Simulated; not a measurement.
This log comes from an electronic-structure code, run on a 6-atom cell of CaMgF₄ built on the fluorite structure (relaxed group P4/mmm). Cell and atoms come from a relaxation with r2SCAN.

The cell:
```cif
data_structure
_symmetry_space_group_name_H-M 'P 1'
_symmetry_Int_Tables_number 1
_cell_length_a 3.6540
_cell_length_b 3.6540
_cell_length_c 5.2490
_cell_angle_alpha 90.000
_cell_angle_beta 90.000
_cell_angle_gamma 90.000
_cell_volume 70.09
loop_
_atom_site_label
_atom_site_type_symbol
_atom_site_fract_x
_atom_site_fract_y
_atom_site_fract_z
_atom_site_occupancy
Mg1 Mg 0.00000 0.00000 0.00000 1
F1 F 0.00000 0.50000 0.76738 1
F2 F 0.00000 0.50000 0.23262 1
Ca1 Ca 0.50000 0.50000 0.50000 1
F3 F 0.50000 0.00000 0.23262 1
F4 F 0.50000 0.00000 0.76738 1
```

The log, with set-up remarks and timings taken out:
```
Pseudopotential: Mg, paw, valence charge 10, recommended cutoff 500 eV (meta_gga)
Pseudopotential: F, paw, valence charge 7, recommended cutoff 500 eV (meta_gga)
Pseudopotential: Ca, paw, valence charge 10, recommended cutoff 500 eV (meta_gga)
Functional definition: r2SCAN
Crystal: 6 atoms, lattice volume = 70.085 Å³
Basis set: ecut = 500 eV, 1819 PW (Γ)
Bands: 30, of which v1, the nominal top of the filled ones, is band 24 counted from 1 (23 counted from 0)
Symmetry: 16 space group operations
k-points: 56 of 144 (irreducible under 2 space group operations, time reversal used)
preconditioner: auto → Resta (q_TF=auto, 2.561 Å⁻¹)  ε∞=3.0  [insulator: Δε(μ)=7.386 eV  ℏωp=27.3 eV]
SCF 1 converged in 9 iterations: F = -6998.991304 eV  dr2 = 5.88e-12
Free energy (F): -6998.991304 eV
Fermi energy:    3.269454 eV
--- Dielectric response (ions clamped): 2 representative field directions + reference, on 56 of 144 k-points ---
  ε∞ (high-frequency dielectric tensor):
        2.144447     0.000000     0.000000
        0.000000     2.144447     0.000000
        0.000000     0.000000     2.167949
  Born effective charges Z* (e; rows j = field, columns β = displacement):
    site 0:
         2.16632    0.00000    0.00000
         0.00000    2.16632    0.00000
         0.00000    0.00000    2.22717
    site 1:
        -1.16087    0.00000    0.00000
         0.00000   -1.07235    0.00000
         0.00000    0.00000   -1.14035
    site 2:
        -1.16087    0.00000    0.00000
         0.00000   -1.07235    0.00000
         0.00000    0.00000   -1.14035
    site 3:
         2.30011    0.00000    0.00000
         0.00000    2.30011    0.00000
         0.00000    0.00000    2.33422
    site 4:
        -1.07235    0.00000    0.00000
         0.00000   -1.16087    0.00000
         0.00000    0.00000   -1.14035
    site 5:
        -1.07235    0.00000    0.00000
         0.00000   -1.16087    0.00000
         0.00000    0.00000   -1.14035
```

Q: Which of these blocks stood in the input: relax, gw, phonons, dielectric, magnetization (spin_orbit)?

A: dielectric. A response with clamped ions alone is the dielectric block.

Q: Which k mesh was typed?

A: 6×6×4, Γ-centred. This is one of several that fit.

Q: How were the bands filled?

A: Fixed occupations.

Wall time 13 s on 1 × NVIDIA H100 80GB HBM3 with 2 threads of AMD EPYC 7R13 Processor (Zen 3), on a shared host, load about 7.2 per core; peak host memory 1.9 GiB.

All values are calculated for a non-magnetic cell, which may be hypothetical.

For a response run the program warns that the ground state's bands aren't all converged, so ε∞ carries an extra error.
